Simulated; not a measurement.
Computed with an electronic-structure code, DFT PBE, scalar-relativistic, plane waves, PAW. Settings: cutoff 420 eV, Γ-centred meshes spaced at most about 0.3 Å⁻¹, and about 0.25 Å⁻¹ or finer for metals (2π included), Gaussian smearing. No spin polarisation in the final relaxations.

Temperature and zero-point effects are left out. All come from trial cells, and lower structures may exist.

Question: These unrelaxed guesses for Ge₃N₄ are each relaxed within their symmetry. Order them by the energy at which they end, lowest first.
A.

```
Ge N
1.0
     5.18028    0.00000    0.00000
    -2.59014    4.48625    0.00000
     0.00000    0.00000    5.14241
Ge N
3 4
Cartesian
  -1.2951 2.2431 0.0000
  2.5901 0.0000 0.0000
  1.2951 2.2431 0.0000
  0.0000 0.0000 1.3387
  0.0000 0.0000 3.8037
  0.0000 2.9908 2.5712
  2.5901 1.4954 2.5712
```

B.

```
Ge N
1.0
     4.31129    0.00000    0.00000
     0.00000    4.31129    0.00000
     0.00000    0.00000    4.31129
Ge N
3 4
Cartesian
  2.1556 2.1556 0.0000
  0.0000 2.1556 2.1556
  2.1556 0.0000 2.1556
  2.1556 2.1556 2.1556
  2.1556 0.0000 0.0000
  0.0000 2.1556 0.0000
  0.0000 0.0000 2.1556
```

Answer: B (ends in Pm-3m, 0 meV/atom), A (ends in P6/mmm, 68 meV/atom). Even the lowest end lies +0.87 eV/atom against the elements.

Cells relaxed within their symmetry can be saddle points. The part of the Crystallography Open Database at hand lists Ge3N4 in space groups No. 220, 227; no cell shown has one of them. Some types were kept out of the candidates beforehand, so the set may lack a known form.

Of two of the runs behind this (PBE cell relaxation; inputs of 7 atoms), the shorter needed 40 s of wall time and the longer 2.1 min, on one thread of Intel Xeon Platinum 8375C (Ice Lake). Launch command: `dft run input.yaml --threads 1 --pin off --max-ram 2048MiB --backend cpu --events-out ev --progress --plain --runs-dir out`. The hosts were shared, so the times are rough. The program was a development build.
